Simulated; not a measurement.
Theory: DFT PBE, scalar-relativistic, plane waves, PAW. Settings: cutoff 420 eV, Γ-centred meshes spaced at most about 0.3 Å⁻¹ (2π included), Gaussian smearing. No spin polarisation.

All energies are static (0 K, no zero-point motion).

**Question.** Order these relaxed structures of Cd3Se2 by energy, lowest first, with the energy over the lowest of them.
A.

```cif
data_structure
_symmetry_space_group_name_H-M 'P6_3/mmc'
_symmetry_Int_Tables_number 194
_cell_length_a 4.0789
_cell_length_b 4.0789
_cell_length_c 18.4331
_cell_angle_alpha 90.000
_cell_angle_beta 90.000
_cell_angle_gamma 120.000
_cell_volume 265.59
loop_
_atom_site_label
_atom_site_type_symbol
_atom_site_symmetry_multiplicity
_atom_site_Wyckoff_symbol
_atom_site_fract_x
_atom_site_fract_y
_atom_site_fract_z
_atom_site_occupancy
Cd1 Cd 4 f 0.33333 0.66667 0.82352 1
Cd2 Cd 2 a 0.00000 0.00000 0.00000 1
Se1 Se 4 f 0.66667 0.33333 0.91024 1
```

B.

```cif
data_structure
_symmetry_space_group_name_H-M 'P-3m1'
_symmetry_Int_Tables_number 164
_cell_length_a 4.4531
_cell_length_b 4.4531
_cell_length_c 9.9658
_cell_angle_alpha 90.000
_cell_angle_beta 90.000
_cell_angle_gamma 120.000
_cell_volume 171.14
loop_
_atom_site_label
_atom_site_type_symbol
_atom_site_symmetry_multiplicity
_atom_site_Wyckoff_symbol
_atom_site_fract_x
_atom_site_fract_y
_atom_site_fract_z
_atom_site_occupancy
Cd1 Cd 2 d 0.66667 0.33333 0.38999 1
Cd2 Cd 1 a 0.00000 0.00000 0.00000 1
Se1 Se 2 d 0.33333 0.66667 0.31859 1
```

**Answer.** A (0 meV/atom), B (88 meV/atom). Forms: A P6_3/mmc; B P-3m1. Counting Se atoms around Cd (those within 1.25 times the shortest such distance or 1.15 times the sum of covalent radii, 1.27 where that leaves under three; the shortest distance is added where it exceeds 1.18 times the sum of covalent radii; a slash parts the counts of unlike sites): A has Cd 3/6; B has Cd 4/6 from 4.1 Å. Both come from invented guesses.

Weakly bound directions are ill-defined at this level, which has no dispersion term (P-3m1), and this can change margins and order among such cells. Cells relaxed within their symmetry can be saddle points. Some structure types and database cells were kept out of the candidates from the start, so a known form may be missing.
